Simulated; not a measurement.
All numbers below come from an electronic-structure code, DFT PBE, scalar-relativistic, plane waves, PAW. All cells share a 420 eV cutoff and Γ-centred k meshes spaced at most about 0.3 Å⁻¹ (2π included). No spin polarisation in the final relaxations.

These are static total energies at zero pressure. All come from trial cells, and lower structures may exist.

**Question.** Order these relaxed structures of Zr3SiO8 by energy, lowest first, with the energy over the lowest of them.
A.

Space group Amm2 (No. 38). a = 6.290 Å, b = 6.681 Å, c = 6.678 Å, α = 90.00°, β = 90.00°, γ = 90.00°
```csv
atom,site,symmetry,x,y,z
Zr,4c,.m.,0.2607,0.0000,0.9945
Zr,2a,mm2,0.0000,0.0000,0.4827
Si,2b,mm2,0.5000,0.0000,0.5027
O,4d,m..,0.0000,0.3069,0.5101
O,4c,.m.,0.7184,0.0000,0.6834
O,4e,m..,0.5000,0.7190,0.5013
O,4c,.m.,0.2830,0.0000,0.3180
```

B.

Space group P-4m2 (No. 115). a = 6.113 Å, b = 6.113 Å, c = 8.732 Å, α = 90.00°, β = 90.00°, γ = 90.00°
| atom | site | symmetry | x | y | z |
| --- | --- | --- | --- | --- | --- |
| Zr | 2g | 2mm. | 0.5000 | 0.0000 | 0.2779 |
| Zr | 1b | -4m2 | 0.5000 | 0.5000 | 0.0000 |
| Si | 1d | -4m2 | 0.0000 | 0.0000 | 0.5000 |
| O | 4j | .m. | 0.0000 | 0.7766 | 0.6046 |
| O | 4k | .m. | 0.5000 | 0.2479 | 0.1382 |

**Answer.** B (0 meV/atom), A (11 meV/atom). Forms: B P-4m2; A Zr and Si ordered on rutile sites, Amm2. Counting O atoms around Si and Zr (those within 1.25 times the shortest such distance or 1.15 times the sum of covalent radii): B has Zr 4, Si 4; A has Zr 6, Si 6.

Cells relaxed within their symmetry can be saddle points. Some structure types and database cells were kept out of the candidates from the start, so a known form may be missing.

Of two of the runs behind this (PBE cell relaxation; inputs of 12 atoms), the shorter needed 36 s of wall time and the longer 55 s, on one thread of AMD EPYC 9R45 (Zen 5). Launch command: `dft run input.yaml --threads 1 --pin off --max-ram 2560MiB --backend cpu --events-out ev --progress --plain --runs-dir out`. The hosts were shared, and the program was a development build.
